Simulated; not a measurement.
## BeIr: reading a single point

```
Be Ir
1.0
     2.77589   -0.01225   -0.01685
    -0.01225    2.82933    0.01035
    -0.01685    0.01035    2.84341
Be Ir
1 1
Direct
  0.89579 0.06242 0.93300
  0.48930 0.43423 0.50416
```

Level: PBE, no spin polarisation; 420 eV; 6×6×6 (shifted by 0, 0.5, 0.5 steps) mesh; fermi-dirac occupations (width 0.1 eV); the program, fixed geometry.

**Forces.** The largest is on Ir2 (and as large on other atoms): 4.37 eV/Å, components (-2.50, 2.80, -2.25). It makes 172° with the line to a nearest neighbour, Be1 at 1.96 Å, pointing away from it.
**Charges.** Bader charges in e: Be +1.56, Ir -1.56. In the mean Be gives up most and Ir takes most.
**At the Fermi level.** It is a metal, with about 1.4 states/eV a cell as the mean within 0.25 eV of the Fermi level, mostly Ir d (77 %).
**Stress.** The pressure is 15.5 GPa (compression positive), so with the atoms held at these fractions the cell would first expand; the forces are large, so a full relaxation may end otherwise. The principal stresses -2.9, 5.5, 43.8 GPa differ, so its shape would change too.
**Formation energy.** -0.12 eV an atom against the elements' usual phases (free molecules for gases, crystals otherwise, with no correction for O₂ or N₂), so it is bound against them; other compounds may still compete. Relaxing would lower it.

Origin: a cell with some sites substituted, so it need not be a known compound. Caveats: the k mesh is coarse if the cell is a metal; atoms or cell far from equilibrium.

Cost: the run behind this (2 atoms in its input) took 24 s (wall time) on 2 threads (processor not recorded). The program was a development build.
